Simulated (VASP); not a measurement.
# FePt: magnetic anisotropy

FePt, P4/mmm (no. 123), 2 atoms in the cell. PBE, spin-orbit coupling, magnetic anisotropy; PAW potentials Pt, Fe (PBE set).

Method: fixed density (force theorem); Directions run: 4; U: none.

## Input

INCAR.step1:
```
SYSTEM = FePt
PREC     = Accurate       ! precision mode
ENCUT    = 450            ! plane-wave cutoff, eV
EDIFF    = 1E-8           ! SCF threshold, eV
NELM     = 200            ! most SCF steps
ALGO     = Normal         ! electronic algorithm
ISMEAR   = -5             ! smearing method
SIGMA    = 0.1            ! smearing width, eV
LREAL    = .False.        ! projectors in reciprocal space
LASPH    = .True.         ! aspherical terms in the spheres
LMAXMIX  = 4              ! l up to which the mixer works
LORBIT   = 11             ! projections on sites
LWAVE    = .False.        ! write WAVECAR
LCHARG   = .True.         ! write CHGCAR
GGA      = PE             ! functional
GGA_COMPAT= .False.      
ISYM     = 2            
ISPIN    = 2              ! spin polarisation
MAGMOM   = 0 3.5          ! initial moments
NBANDS   = 17             ! bands
```

INCAR.step2, as INCAR.step1 but for:
```
- LCHARG = .True.
- ISYM = 2
- ISPIN = 2
- MAGMOM = 0 3.5
- NBANDS = 17
+ LCHARG = .False.
+ ISYM = -1
+ LSORBIT = .True.
+ LORBMOM = .True.
+ MAGMOM = 0 0 0 0 0 3.5
+ SAXIS = 0 0 1
+ ICHARG = 11
+ NBANDS = 34
```

INCAR.step3, as INCAR.step2 but for:
```
- SAXIS = 0 0 1
+ SAXIS = 0.5 0 0.866
```

INCAR.step4 to INCAR.step5 change the same tag again: SAXIS = 0.866 0 0.5, 1 0 0.

KPOINTS:
```
k-points
0
Gamma
  18 18 13
```

POSCAR:
```
FePt
1.0
    2.7235000000      0.0000000000      0.0000000000
    0.0000000000      2.7235000000      0.0000000000
    0.0000000000      0.0000000000      3.7200000000
Pt Fe
1 1
Direct
    0.5000000000      0.5000000000      0.5000000000
    0.0000000000      0.0000000000      0.0000000000
```

Commands (each step's output is kept before the next begins):
```
cat potpaw_PBE.64/Pt/POTCAR potpaw_PBE.64/Fe/POTCAR > POTCAR
cp INCAR.step1 INCAR
mpirun -np 8 vasp_std > vasp.out
cp INCAR.step2 INCAR
mpirun -np 8 vasp_ncl > vasp.out
cp INCAR.step3 INCAR
mpirun -np 8 vasp_ncl > vasp.out
cp INCAR.step4 INCAR
mpirun -np 8 vasp_ncl > vasp.out
cp INCAR.step5 INCAR
mpirun -np 8 vasp_ncl > vasp.out
```

## Result

- Largest energy difference between the axes (meV per magnetic atom): 2.67
- Spin moment (muB per cell): 3.27

Energy by direction of the moments:

| Axis (Cartesian) | Energy (meV per magnetic atom) | Orbital moments (muB) |
|---|---|---|
| 0.00 0.00 1.00 | 0.000 | 0.050 0.064 |
| 0.50 0.00 0.87 | 0.667 | 0.054 0.064 |
| 0.87 0.00 0.50 | 2.006 | 0.061 0.063 |
| 1.00 0.00 0.00 | 2.669 | 0.065 0.063 |

Limits: Only parallel moments were run, and another order may be the real one; the mesh and smearing weren't varied, so small differences aren't settled; the dipole interaction of the moments (shape anisotropy) isn't included.

VASP 6.6.1 took 3803 s on 8 cores (Intel Xeon Platinum 8488C (Sapphire Rapids)), a shared host.
